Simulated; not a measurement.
Structure search for Ba4Nb

Computed with DFT PBE, scalar-relativistic, plane waves, PAW. All cells share a 420 eV cutoff and Γ-centred k meshes spaced at most about 0.3 Å⁻¹ (about 0.25 or finer for metals, 2π included). Spin is collinear in cells that carry moments; the others ran without spin or lost their moments.

The zero of energy is the elements' standard structures at the same level; no fitted shifts are applied.

All energies are static (0 K, no zero-point motion). Larger cells and other orderings weren't all tried, so the list isn't exhaustive. For metals, differences of a few meV/atom aren't resolved. The magnetic state reached may not be the lowest.

Invented guesses were relaxed alike, and ends that match in structure, energy and magnetic state were merged. ΔE counts from the first row. Coordination counts all near atoms (those within 1.25 times the shortest distance at each site; a plus sign parts nearer from farther groups; a slash parts the counts of unlike sites).

```tsv
#	reached from	type and space group	atoms	Å³/atom	coordination	ΔE (meV/atom)	gap on mesh (eV)	moments
1	PbF4 type (I4/mmm)	I4/mmm (No. 139)	5	50.7	Ba 1/2, Nb 6	0	0.00	parallel, 1.3 μB
2	random cell	Pm-3m (No. 221)	5	50.4	Ba 2/12+8, Nb 6	26	0.00	none
3	OsCl4 type (Cmmm)	Cmmm (No. 65)	5	53.6	Ba 1/2+2, Nb 6	29	0.00	parallel, 1.5 μB
4	random cell	P4/mmm (No. 123)	5	51.4	Ba 8, Nb 10	83	0.00	parallel, 0.9 μB
5	SnI4 type (P-43m)	P-43m (No. 215)	5	46.6	Ba 1, Nb 4	121	0.00	none
6	SiF4 type (I-43m)	I-43m (No. 217)	5	50.6	Ba 1, Nb 4	122	0.00	none
```

The lowest: Space group I4/mmm (No. 139), tetragonal, a = 6.397 Å, c = 12.399 Å. Ba on a site of symmetry 4mm has 1 Nb at 3.21 Å and 12 Ba at 4.38–4.53 Å; Ba on a site of symmetry mmm has 2 Nb at 3.20 Å and 12 Ba at 4.38–4.53 Å; Nb is surrounded by 6 Ba at 3.20–3.21 Å. Its energy over the elements is +0.61 eV/atom. A positive value: parting into the elements would lower its energy. An observed structure of this formula, if there is one, may be missing.

```
Ba Nb
1.0
    -3.19867    3.19867    6.19929
     3.19867   -3.19867    6.19929
     3.19867    3.19867   -6.19929
Ba Nb
4 1
Direct
  0.25913 0.25913 0.00000
  0.74087 0.74087 0.00000
  0.50000 0.00000 0.50000
  0.00000 0.50000 0.50000
  0.00000 0.00000 0.00000
```

The second: Space group Pm-3m (No. 221), cubic, a = 6.316 Å. Around Ba on a site of symmetry 4/mmm lie 2 Nb at 3.16 Å and 12 Ba at 4.47 Å; Ba on a site of symmetry m-3m has 12 Ba at 4.47 Å; Nb has 6 Ba at 3.16 Å. Counting all near atoms, the first has Ba 1/2, Nb 6 and the second has Ba 2/12+8, Nb 6. Cells relaxed within their symmetry can be saddle points. Some structure types and database cells were kept out of the candidates from the start, so a known form may be missing.
